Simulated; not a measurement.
Method: DFT PBE, scalar-relativistic, plane waves, PAW. All cells share a 420 eV cutoff and Γ-centred k meshes spaced at most about 0.3 Å⁻¹ (about 0.25 or finer for metals, 2π included). No spin polarisation.

Each guess is relaxed in cell and atoms at zero pressure, on a coarse mesh first where it starts far from rest and then on a converged one. The steps can't lower the symmetry of the start, but it can rise. Energies are static (0 K, no zero-point motion).

Two unrelaxed guesses for Ca₂Ge₂N:

A.

```xyz
5
Lattice="4.3244 0.0000 0.0000 -2.1622 3.7451 0.0000 0.0000 0.0000 7.2043" Properties=species:S:1:pos:R:3 pbc="T T T"
Ca    0.0000    2.4967    4.5286
Ca    2.1622    1.2483    2.6757
Ge    0.0000    2.4967    1.8522
Ge    2.1622    1.2483    5.3521
N     0.0000    0.0000    0.0000
```

B.

```xyz
5
Lattice="2.0637 -7.0170 0.0000 2.0637 7.0170 0.0000 0.0000 0.0000 3.6124" Properties=species:S:1:pos:R:3 pbc="T T T"
Ca    2.0637    1.8719    0.0000
Ca    2.0637   -1.8719    0.0000
Ge    2.0637    4.1628    1.8062
Ge    2.0637   -4.1628    1.8062
N     0.0000    0.0000    1.8062
```

Problem. Where do they end, and which end is lower?

Solution. B ends lower, by 0.38 eV/atom. A: P-3m1 at 23.3 Å³/atom → P-3m1 at 24.0 Å³/atom; B: Cmmm at 20.9 Å³/atom → Cmmm at 20.8 Å³/atom. Counting Ge or N atoms around Ca (for each partner element, those within 1.25 times its shortest distance or 1.15 times the sum of covalent radii, where it is the nearest in units of that sum or under 1.3), the end of A has Ca 4 and the end of B has Ca 6. End of A. Conventional cell: a = 4.085 Å, c = 8.302 Å. Ca is surrounded by 4 Ge at 3.05–3.18 Å and 3 N at 3.48 Å; Ge is surrounded by 3 N at 2.44 Å, 3 Ge at 2.67 Å and 4 Ca at 3.05–3.18 Å; N has 6 Ge at 2.44 Å and 6 Ca at 3.48 Å. End of B. Conventional cell: a = 4.133 Å, b = 12.008 Å, c = 4.189 Å. Around Ca lie 4 Ge at 2.98 Å, 1 Ca at 3.16 Å, 2 Ge at 3.17 Å, 4 N at 3.34 Å and 2 Ca at 3.52 Å; Ge has 1 N at 2.04 Å, 2 Ge at 2.82 Å, 4 Ca at 2.98 Å and 2 Ca at 3.17 Å; around N lie 2 Ge at 2.04 Å and 8 Ca at 3.34 Å.

Ends held by symmetry can be saddle points. Neither end is the lowest form computed: that has space group P-3m1 (No. 164) and lies 0.55 eV/atom below the better end. A magnetic state wasn't ruled out in cells without spin, among them Cmmm, P-3m1.

Some candidate types were left out of the draw beforehand, so a known form may be missing.
